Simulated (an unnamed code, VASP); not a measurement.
**One calculation of Ni, two programs**

INCAR

```
PREC = Accurate ; ENCUT = 520
EDIFF = 1E-6 ; ISMEAR = 0
SIGMA = 0.3 ; LREAL = F
LASPH = T ; NELM = 100
ALGO = Normal ; ISIF = 2
LWAVE = F ; LCHARG = T
GGA = PE ; LELF = T
LVHAR = T ; NBANDS = 11
```

File KPOINTS:

```
regular mesh
0
Gamma
  15 15 15
```

File POSCAR:

```
Ni
1.0
    0.0000000000      1.7572466680      1.7572466680
    1.7572466680      0.0000000000      1.7572466680
    1.7572466680      1.7572466680      0.0000000000
Ni
1
Direct
    0.0000000000      0.0000000000      0.0000000000
```

Input for the unnamed code:

```yaml
crystal:
  lattice:
    - [0.0, 1.757246668, 1.757246668]
    - [1.757246668, 0.0, 1.757246668]
    - [1.757246668, 1.757246668, 0.0]
  atoms:
    - { symbol: Ni, position: [0.0, 0.0, 0.0] }
hamiltonian:
  xc: pbe
  pseudopotentials:
    kind: paw
    paw:
      Ni: "pseudopotentials/Ni.paw"
basis:
  ecutwfc: 420
  fft_grid_basis: typed
kpoints:
  mp_grid: { grid: [15, 15, 15], shift: [0, 0, 0] }
magnetization:
  spin_polarized: false
scf:
  occupations: { method: gaussian, width: 0.3 }
  lower_state_search: "off"
output:
  stress: true
  write_density: true
  write_potential: true
  elf: true
  volumetric_format: npy
```

Alike in both runs: task single point; functional PBE; k mesh 15 × 15 × 15; occupations gaussian, width 0.3 eV; no spin polarisation.

|  | VASP | unnamed code |
| --- | --- | --- |
| version | VASP 6.6.1 | unnamed code |
| potentials or method | VASP PAW PBE potentials, release 64 (Ni) | plane waves (420 eV) with PAW, scalar-relativistic |
| plane-wave cutoff (eV) | 520 | 420 |
| valence electrons in the cell | 10 | 18 |

```tsv
	VASP	unnamed code	unnamed code less VASP
pressure (GPa)	0.2	0.2	0.00
```

The two sets of potentials don't hold the same shells in valence.

Caveats: the run has no spin polarisation. Spin polarisation is off, so any magnetic state and its effect on volume and gap are missing.

Run times:

|  | unnamed code | VASP |
| --- | --- | --- |
| wall time | 3.1 s | not given |
| run on | 1 thread | 1 core |
| processor | Intel Xeon Platinum 8259CL (Skylake/Cascade Lake) | AMD EPYC 7R13 |
| launch command | `dft run input.yaml --threads 1 --pin off --max-ram 3584MiB --backend cpu --events-out ev --progress --plain --runs-dir out` | `mpirun -np 1 vasp_std > vasp.out` |

Each time is that of a single run on a host shared with other jobs, which can slow it. A run may also have computed things that aren't shown. The unnamed code was a development build. These times show the scale of the cost.
